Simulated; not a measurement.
Theory: DFT PBE, scalar-relativistic, plane waves, PAW. Settings: cutoff 420 eV, Γ-centred meshes spaced at most about 0.3 Å⁻¹, and about 0.25 Å⁻¹ or finer for metals (2π included), Gaussian smearing. No spin polarisation in the final relaxations.

All energies are static (0 K, no zero-point motion).

Two forms of Ga2SeS3 were relaxed alike.

A.

```yaml
crystal:
  lattice:
    - [3.26239, 0.00000, 0.00000]
    - [0.00000, 3.26239, 0.00000]
    - [0.00000, 0.00000, 9.88124]
  atoms:
    - { symbol: Ga, position: [0.00000, 0.00000, 0.33175] }
    - { symbol: Ga, position: [0.00000, 0.00000, 0.66825] }
    - { symbol: Se, position: [0.00000, 0.00000, 0.00000] }
    - { symbol: S, position: [0.50000, 0.50000, 0.18179] }
    - { symbol: S, position: [0.50000, 0.50000, 0.50000] }
    - { symbol: S, position: [0.50000, 0.50000, 0.81821] }
```

B.

```yaml
crystal:
  lattice:
    - [6.53555, 0.00000, 0.00000]
    - [-3.26778, 5.65995, 0.00000]
    - [0.00000, 0.00000, 3.27619]
  atoms:
    - { symbol: Ga, position: [0.33333, 0.66667, 0.00000] }
    - { symbol: Ga, position: [0.66667, 0.33333, 0.00000] }
    - { symbol: Se, position: [0.00000, 0.00000, 0.00000] }
    - { symbol: S, position: [0.50000, 0.00000, 0.50000] }
    - { symbol: S, position: [0.50000, 0.50000, 0.50000] }
    - { symbol: S, position: [0.00000, 0.50000, 0.50000] }
```

Task: Which form is favoured at zero pressure, and by what margin per atom?

Result: B is lower, by 93 meV/atom. A has space group P4/mmm (No. 123), 17.5 Å³/atom and no gap on its mesh; B has space group P6/mmm (No. 191), 20.2 Å³/atom and no gap. Counting S or Se atoms around Ga (for each partner element, those within 1.25 times its shortest distance or 1.15 times the sum of covalent radii, where it is the nearest in units of that sum or under 1.3; the shortest distance is added where it is long for a bond), A has Ga 8 from 2.7 Å and B has Ga 6. The lower one is the more open, so pressure narrows the difference. Even the lower one lies +0.19 eV/atom against the reference forms of the elements (uncorrected), so neither is stable at this level. In A, Ga has 8 S at 2.74–2.84 Å, 5 Ga at 3.26–3.32 Å and 1 Se at 3.28 Å; Se has 8 S at 2.92 Å, 4 Se at 3.26 Å and 2 Ga at 3.28 Å; around S on a site of symmetry 4mm lie 4 Ga at 2.74 Å, 4 Se at 2.92 Å, 5 S at 3.14–3.26 Å and 1 S at 3.59 Å; 1 more site not described. In B, Ga has 6 S at 2.50 Å; around Se lie 2 Se at 3.28 Å and 12 S at 3.66 Å; around S lie 4 Ga at 2.50 Å, 6 S at 3.27–3.28 Å and 4 Se at 3.66 Å. Both come from invented guesses. A third cell relaxed alike, in R-3m, lies 146 meV/atom below the lower of the two.

A magnetic state wasn't ruled out in cells without spin, among them P6/mmm. Cells relaxed within their symmetry can be saddle points.

Run times: 3 of the runs behind this (PBE cell relaxation; inputs of 6 atoms) took 26 s to 2 min of wall time each, on one thread of Arm Neoverse V2. Launch command: `dft run input.yaml --threads 1 --pin off --max-ram 2560MiB --backend cpu --events-out ev --progress --plain --runs-dir out`. The hosts were shared with other jobs. The program was a development build.
